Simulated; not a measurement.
An ordered 8-atom cell of Ga₂AsN on the wurtzite lattice (P3m1): a single-point calculation (HSE06). Cell and atoms come from a relaxation with r2SCAN.

The input:
```yaml
crystal:
  lattice:
    - [3.598981651, 0.0, 0.0]
    - [-1.7994908255, 3.1168095375, 0.0]
    - [0.0, 0.0, 11.8783714585]
  atoms:
    - { symbol: "N", position: [0.6666666667, 0.3333333333, -0.0222564132] }
    - { symbol: As, position: [0.6666666667, 0.3333333333, 0.5174589291] }
    - { symbol: "N", position: [0.3333333333, 0.6666666667, 0.7715491186] }
    - { symbol: As, position: [0.3333333333, 0.6666666667, 0.2270787624] }
    - { symbol: Ga, position: [0.6666666667, 0.3333333333, 0.8146014288] }
    - { symbol: Ga, position: [0.6666666667, 0.3333333333, 0.3145370022] }
    - { symbol: Ga, position: [0.3333333333, 0.6666666667, 0.6071711303] }
    - { symbol: Ga, position: [0.3333333333, 0.6666666667, 0.0198600419] }
kpoints:
  mp_grid: { grid: [6, 6, 2] }
  band_path:
    path:
      - [0.0, 0.0, 0.0]
      - [0.5, 0.0, 0.0]
      - [0.3333333333, 0.3333333333, 0.0]
      - [0.0, 0.0, 0.5]
      - [0.5, 0.0, 0.5]
      - [0.3333333333, 0.3333333333, 0.5]
      - [0.1, 0.0, 0.5]
      - [0.0833333333, 0.0833333333, 0.0]
      - [0.15, 0.0, 0.0]
    npoints: 1
hamiltonian:
  xc: hse06
scf:
  occupations: { method: fermi_dirac, width: 0.02 }
  n_extra_bands: 6
output:
  forces: true
  stress: true
  eigenvalues: true
```

Command: `dft run input.yaml --threads 4 --pin off --max-ram 6451MiB --backend cpu --events-out ev --progress --plain --runs-dir out`.

Task: It ran on 4 threads of Arm Neoverse V2 (shared host), load about 0.7 per core. About how long did it take, and what peak of host memory did it reach?

Result: About 3.3 min, with a peak of 2.8 GiB.

Task: What does the program print?

Result: The output, standing remarks left out:
```
Functional definition: HSE06
  parameter a = 0.25
  parameter omega = 0.11/bohr
  exchange = pbe_x - a*pbe_x_sr(omega) + a*exact_x_sr(omega)
  correlation = pbe_c
Crystal: 8 atoms, lattice volume = 133.244 Å³
Basis set: ecut = 420 eV, 2571 PW (Γ)
Bands: 52, of which v1, the nominal top of the filled ones, is band 46 counted from 1 (45 counted from 0)
Symmetry: 6 space group operations
Space group: P3m1 (ITA 156)
k-points: 14 of 72 (time reversal used)
Exchange kernel: α = 0.2500, screened, ω = 0.2079 Å⁻¹, Wigner–Seitz truncation, v(0) = 1046.2406 eV·Å³, q-mesh 6×6×2
preconditioner: auto → Kerker (q_TF=auto, 2.565 Å⁻¹)  [metal: Δε(μ)=0.006 eV  σ=0.020 eV  ℏωp=27.3 eV]
hybrid outer 1: dexx = +5.036e-2 eV, tail = 2.29e-4 eV
hybrid outer 2: dexx = +6.478e-6 eV, tail = 1.27e-7 eV, Δε = 4.92e-3 eV, ΔF = 1.26e-2 eV/Å
hybrid outer 3: dexx = +5.380e-9 eV, tail = 1.54e-9 eV, Δε = 1.71e-4 eV, ΔF = 3.23e-4 eV/Å
hybrid SCF converged: 3 outer / 24 inner (+13 warm-up)
Free energy (F): -25616.912521 eV
Internal energy: -25616.910644 eV  (E = F + TS)
E sigma→0 (E₀):  -25616.911582 eV
Entropy (-TS):   -0.001877 eV (-0.235 meV/atom)
Fermi energy:    10.119818 eV
--- Forces (eV/Å), atoms counted from 1 ---
  atom   1  N       0.00000      0.00000    -0.04838
  atom   2  As      0.00000      0.00000      0.04066
  atom   3  N       0.00000      0.00000      0.04199
  atom   4  As      0.00000      0.00000    -0.06369
  atom   5  Ga      0.00000      0.00000      0.00567
  atom   6  Ga      0.00000      0.00000    -0.00955
  atom   7  Ga      0.00000      0.00000    -0.01843
  atom   8  Ga      0.00000      0.00000      0.05174
--- Stress (GPa, compression-positive) ---
        0.375305       0.000000       0.000000
        0.000000       0.375305       0.000000
        0.000000       0.000000      -0.075983
  P = ⅓ Tr σ = 0.2249 GPa (2.249 kbar)
--- Band table (eV; the first three rows and the last of 14) ---
  k-point 0: bands = […, 6.5627, 7.5765, 8.7284, 9.4892, 9.4892, 10.1265, 10.1265, 10.2187, 13.6693, 13.9571, …]
  k-point 1: bands = […, 6.5607, 6.5607, 9.4961, 9.4961, 9.8590, 10.1213, 10.1213, 10.1505, 12.7698, 13.8550, …]
  k-point 2: bands = […, 6.3303, 7.1275, 7.3611, 7.7076, 8.7534, 9.4774, 10.2353, 11.3372, 13.4417, 13.6905, …]
  k-point 13: bands = […, 4.8495, 5.2672, 5.3177, 5.3191, 6.1996, 6.3412, 12.2424, 12.8687, 12.8982, 13.9839, …]
```
The trailing digits, and the zero of the energies, depend on the potentials and thresholds.

The rows of the band table are 0: (0, 0, 0) = Γ, 1: (0, 0, -1/2) = A, 2: (0, 1/6, 0), 13: (1/3, 1/3, -1/2) = H.

The file bands.tsv (bands near the Fermi energy, numbered from 0, rounded):
```tsv
# k_distance	band_41	band_42	band_43	band_44	band_45	band_46	band_47	band_48	band_49
# fermi_ev = 10.119820
# [0, 0, 0] at k_distance = 0.000000
# [0.5, 0, 0] at k_distance = 1.007951
# [0.3333333333, 0.3333333333, 0] at k_distance = 1.589892
# [0, 0, 0.5] at k_distance = 2.783446
# [0.5, 0, 0.5] at k_distance = 3.791398
# [0.3333333333, 0.3333333333, 0.5] at k_distance = 4.373339
# [0.1, 0, 0.5] at k_distance = 5.367760
# [0.0833333333, 0.0833333333, 0] at k_distance = 5.673792
# [0.15, 0, 0] at k_distance = 5.827759
# levels_relative_to = fermi_ev
0.000	-2.543	-1.391	-0.631	-0.631	0.007	0.007	0.099	3.550	3.837
1.008	-4.463	-4.042	-3.781	-2.785	-1.967	1.021	1.434	1.866	2.273
1.590	-5.261	-5.235	-4.555	-3.497	-3.378	1.884	2.436	2.447	4.116
2.783	-3.559	-0.624	-0.624	-0.261	0.002	0.002	0.031	2.650	3.735
3.791	-4.481	-4.341	-3.391	-2.722	-2.022	0.816	1.250	1.995	2.312
4.373	-4.853	-4.802	-4.801	-3.920	-3.779	2.123	2.749	2.778	3.864
5.368	-3.323	-1.726	-1.068	-0.931	-0.273	0.187	0.439	2.754	4.111
5.674	-2.737	-2.445	-1.985	-1.305	-0.635	-0.111	1.044	3.508	4.231
5.828	-2.793	-2.584	-2.124	-1.254	-0.540	-0.065	1.071	3.424	3.721
```
In order the rows are Γ, M, K, A, L, H, A–L (0.20), K–Γ (0.75), Γ–M (0.30).

HSE06 gives no gap: the lowest nominally empty band dips 0.12 eV below the top of the last filled one (its bottom at K–Γ (0.75 of the way from K), the top at Γ), so the cell is a metal or semimetal at this level. (A hybrid can keep a metallic filling that it started from; no other start was tried.) The gap is the least over the mesh and the extra points. The mean stress, +0.2 GPa, is small, and the program warns that its thresholds are loose for a hybrid's stress. The largest force is 0.06 eV/Å.

These are computed values for a spin-unpolarised cell that may be hypothetical; none is a measurement.

Spin-orbit coupling is left out.

Where bands overlap, v1 and c1 are numbered by the electron count and aren't everywhere filled or empty.

The meshes of the hybrids are coarse, so their gaps aren't converged to the digits shown.
